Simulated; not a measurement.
Method: DFT PBE, scalar-relativistic, plane waves, PAW. All cells share a 420 eV cutoff and Γ-centred k meshes spaced about 0.3 Å⁻¹ or finer (0.25 for metals, 2π included). Collinear spin where magnetic atoms keep a moment.

These are static total energies at zero pressure.

Two relaxed structures of Sr2NiS3:

A. (ferromagnetic moments up to 1.2 μB)

```xyz
6
Lattice="3.9090 0.0000 0.0000 0.0000 3.9090 0.0000 0.0000 0.0000 10.0230" Properties=species:S:1:pos:R:3 pbc="T T T"
Sr    0.0000    0.0000    9.2335
Sr    1.9545    1.9545    5.3720
Ni    1.9545    1.9545    1.9512
S     0.0000    0.0000    6.2981
S     1.9545    1.9545    9.7689
S     0.0000    0.0000    2.4568
```

B. (ferromagnetic moments up to 0.2 μB)

```xyz
6
Lattice="4.3579 0.0000 0.0000 0.0000 4.3579 0.0000 0.0000 0.0000 7.6412" Properties=species:S:1:pos:R:3 pbc="T T T"
Sr    2.1790    2.1790    2.0551
Sr    2.1790    2.1790    5.5861
Ni    0.0000    0.0000    0.0000
S     0.0000    2.1790    0.0000
S     2.1790    0.0000    0.0000
S     0.0000    0.0000    3.8206
```

Question: Which would you expect to be lower, and how large is the difference?

Answer: B is lower, by 74 meV/atom. A has space group P4mm (No. 99), 25.5 Å³/atom and no gap on its mesh; B has space group P4/mmm (No. 123), 24.2 Å³/atom and no gap. Counting S atoms around Ni and Sr (those within 1.25 times the shortest such distance or 1.15 times the sum of covalent radii; a plus sign parts nearer from farther groups; a slash parts the counts of unlike sites), A has Sr 4/5+1, Ni 1 and B has Sr 4+4, Ni 4. The denser one is the lower, and pressure would at first widen the difference. In A, Sr on its first site has 5 S at 2.82–2.94 Å and 1 S at 3.25 Å; Ni has 1 S at 2.21 Å, 4 S at 2.81 Å and 1 Sr at 3.42 Å; S on its first site is surrounded by 5 Sr at 2.92–2.94 Å; 3 more sites not described. In B, around Sr lie 4 S at 3.00 Å, 1 Sr at 3.53 Å and 4 S at 3.55 Å; around Ni lie 4 S at 2.18 Å, 8 Sr at 3.70 Å and 2 S at 3.82 Å; around S on a site of symmetry mmm lie 2 Ni at 2.18 Å and 4 Sr at 3.00 Å; 1 more site not described. Both come from trial cells of a structure search, whose lowest cell (Cmmm, 24.0 Å³/atom) lies 175 meV/atom below the lower of the two.

No Hubbard U is applied to the 3d shell of Ni. The magnetic state reached may not be the lowest. Cells relaxed within their symmetry can be saddle points. Some structure types and database cells were kept out of the candidates from the start, so a known form may be missing.

Time and hardware: 3 of the runs behind this (PBE cell relaxation; inputs of 6 atoms) took 8.9 to 16 min of wall time each, on one thread of Intel Xeon at 2.5 GHz (Skylake/Cascade Lake). Launch command: `dft run input.yaml --threads 1 --pin off --max-ram 2560MiB --backend cpu --events-out ev --progress --plain --runs-dir out`. The hosts were shared, and the program was a development build.
